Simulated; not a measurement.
Understanding AcN in the zincblende structure from first principles

The computed numbers are results of r²SCAN, scalar-relativistic (no spin polarisation) in a plane-wave PAW code at 600 eV, Γ-centred 10×10×10 mesh, 0.05 eV Gaussian smearing. The datasets are the program's generated set soft_2.

The structure was built from a prototype; whether the compound forms in it isn't claimed.

The relaxed structure (symmetry read at 0.01 Å). Symmetry: F-43m, No. 216, cubic system. Conventional cell: a = 5.833 Å, b = 5.833 Å, c = 5.833 Å, α = 90.00°, β = 90.00°, γ = 90.00°. Around Ac (site symmetry -43m) lie 4 N at 2.53 Å. N (site symmetry -43m) is surrounded by 4 Ac at 2.53 Å. (Neighbours are counted to 15 % beyond the shortest distance.)

Question: Should it be a metal or an insulator?

Answer: Formal charges Ac³⁺, N³⁻ balance and leave closed shells on every ion, so a band insulator is expected, and the gap is 0.52 eV.

Question: What kind of gap is it?

Answer: It is indirect: 0.52 eV, against 2.48 eV for the smallest direct gap. Within 0.6 eV of the edges the projected states are 73 % N 2p at the top of the valence band and 58 % Ac 7s at the bottom of the conduction band. The valence edge mixes anion p with metal states, so the bond is partly covalent and the gap isn't a plain transfer from N to Ac.

Question: How ionic is it?

Answer: Bader charges against formal ones: Ac +1.89 (+3), N −1.89 (−3). The cations give up 63 % of the formal charge; Bader charges stay under formal ones because the anions' density reaches into the cations' basins, the more so the higher the formal charge and the softer the anion.

Question: How stiff is it, in energy terms?

Answer: B0·V0 = 78.2 GPa × 24.78 Å³ = 12.09 eV/atom sets the scale: near the minimum ΔE ≈ ½ B0 V0 x², with x = V/V0 − 1, and a pressure of 0.8 GPa squeezes the volume by about 1 %. At the ends of the curve: x = −3.9 % predicts 9.0 meV/atom and the run gives 9.6; x = +7.2 % predicts 31.0 meV/atom and the run gives 27.8. The lopsidedness is anharmonic: atoms resist being pushed together more than being pulled apart.

Question: Which Debye temperature follows from the elastic moduli?

Answer: K = 78 GPa and G = 17.0 GPa (Hill). With a density of 8.064 g/cm³ (mean mass 120.5 u, 24.81 Å³/atom), K = 77.8 and G = 17.02 GPa from the unrounded constants, v_l = √((K + 4G/3)/ρ) = 3530 m/s and v_t = √(G/ρ) = 1450 m/s. The mean [(1/v_l³ + 2/v_t³)/3]^(−1/3) is 1640 m/s, and θ_D = (ħ/k_B)(6π²/V)^(1/3) v_m ≈ 170 K, with V the volume an atom.

All results together:

| Property | Result |
| --- | --- |
| Volume | 24.81 Å³/atom |
| Band gap | 0.52 eV |
| Smallest direct gap | 2.48 eV |
| Bader charges | Ac 1.89; N -1.89 e |
| f electrons (orthogonalised atomic orbitals) | Ac 0.48 |
| Formation energy from the elements (0 K, uncorrected) | -1.24 eV/atom |
| Bulk modulus (Birch–Murnaghan) | 78 GPa |
| Pressure derivative B0′ | 3.6 |
| Shear modulus (Hill) | 17.0 GPa |
| Young's modulus | 48 GPa |
| Poisson's ratio | 0.40 |
| Elastically stable | yes |

Kohn–Sham gaps of semilocal functionals lie under measured ones, often by a third or more. Spin–orbit coupling, which matters for such heavy elements, is left out.

Wall time of the runs with 2 atoms in the input, where recorded: r2SCAN single point (6 runs), 3.7 to 17 s each; r2SCAN elastic-constant run, 84 s. They ran on 2 threads (processor not recorded). Each time covers all that its run computed. The program was a development build.
